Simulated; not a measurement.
## Competing defect configurations in zincblende BN, charge +3

Calculated with an electronic-structure code (density functional theory, PAW, plane waves); no spin–orbit coupling unless a column names it. Supercell B33N32, charge +3, a = 7.212 Å, b = 7.212 Å, c = 7.212 Å, α = 90.00°, β = 90.00°, γ = 90.00°, the single k point (¼, ¼, ¼) without its symmetry partners. All starts hold the same atoms, so total energies compare directly. Each was relaxed with PBEsol in a fixed cell; other functionals are single points on PBEsol atoms.

Starts (places in fractions of the cell):
- start 1: B started in the widest void at (0.375, 0.375, 0.375)
- start 2: an added B started as a split pair with a B atom at (0.500, 0.500, 0.500)

Task: Which start is likely to end lowest, and by about how much?

Result: PBEsol: start 1, by 2.50 eV over the next; HSE06: start 1, by 2.75 eV over the next.

```csv
start,PBEsol energy above the lowest (eV),HSE06 energy above the lowest (eV),"moment (μB; PBEsol, HSE06)",nearest atoms at the end (Å)
start 1,0.00,0.00,0 (no spin),"N 1.52, N 1.52, N 1.52, N 1.53"
start 2,2.50,2.75,0 (no spin),"N 1.38, N 1.55, N 1.55, B 1.63"
```

The functionals agree on the lowest. By HSE06 the Boltzmann weight of the second against the lowest is about 1e-14 at 1000 K, before site counts and vibrations. In start 1 an atom moved over 1.2 Å, so the end is another structure than the start's name says. All ends ran without spin; a pair of light atoms that share a site can have a triplet below.

Nearest atoms count from the first placed atom, else from the first vacant site. Each end is a point of small forces, not tested as a minimum, and a lower structure may exist that no start reached.

Cost: 5 timed runs behind this (inputs of 65 atoms) took 4.8 to 56 s of wall time each (median 16 s), on 7 to 8 threads of Arm Neoverse V2, plus one NVIDIA GB300 GPU for 3 of the runs. Among them: HSE06 single point (2 runs), 15 to 47 s each on 7 to 8 threads, plus one NVIDIA GB300 GPU for one of the runs; PBEsol relaxation (2 runs), 16 to 56 s each on 7 to 8 threads, plus one NVIDIA GB300 GPU for one of the runs. The times give a sense of scale, and aren't a controlled comparison. The hosts were shared with other jobs. The program was a development build.
